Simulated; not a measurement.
All numbers below come from DFT PBE, scalar-relativistic, plane waves, PAW. Settings: cutoff 420 eV, Γ-centred meshes spaced at most about 0.3 Å⁻¹, and about 0.25 Å⁻¹ or finer for metals (2π included), Gaussian smearing. No spin polarisation.

Each guess is relaxed in cell and atoms at zero pressure, on a coarse mesh first where it starts far from rest and then on a converged one. The steps can't lower the symmetry of the start, but it can rise. Energies are static (0 K, no zero-point motion).

Two unrelaxed guesses for IrAu:

A.

```
CELL_PARAMETERS angstrom
3.07059 0.00000 0.00000
0.00000 3.07059 0.00000
0.00000 0.00000 3.07059
ATOMIC_POSITIONS crystal
Ir 0.50000 0.50000 0.50000
Au 0.00000 0.00000 0.00000
```

B.

```
CELL_PARAMETERS angstrom
1.44348 0.83340 4.49741
-1.44348 0.83340 4.49741
0.00000 -1.66679 4.49741
ATOMIC_POSITIONS crystal
Ir 0.00000 0.00000 0.00000
Au 0.50000 0.50000 0.50000
```

Problem. Do they relax into the same structure? If not, which is lower?

Solution. No. B ends lower, by 241 meV/atom. A: Pm-3m at 14.5 Å³/atom → Pm-3m (caesium chloride type) at 16.2 Å³/atom; B: R-3m at 16.2 Å³/atom → R-3m (CuPt (L1_1) type) at 16.0 Å³/atom. Counting all near atoms (those within 1.25 times the shortest distance at each site; a plus sign parts nearer from farther groups), the end of A has Ir 8+6, Au 8+6 and the end of B has Ir 12, Au 12. End of A. Conventional cell: a = 3.186 Å. Ir has 8 Au at 2.76 Å and 6 Ir at 3.19 Å; Au has 8 Ir at 2.76 Å and 6 Au at 3.19 Å. End of B. Conventional cell: a = 2.829 Å, c = 13.869 Å. Ir is surrounded by 6 Ir at 2.83 Å and 6 Au at 2.83 Å; Au is surrounded by 6 Au at 2.83 Å and 6 Ir at 2.83 Å.

Ends held by symmetry can be saddle points. Even the lowest of the cells shown lies +0.38 eV/atom against the elements. Spin–orbit coupling, which can matter for Au and Ir, is left out. Some candidate types were left out of the draw beforehand, so a known form may be missing.
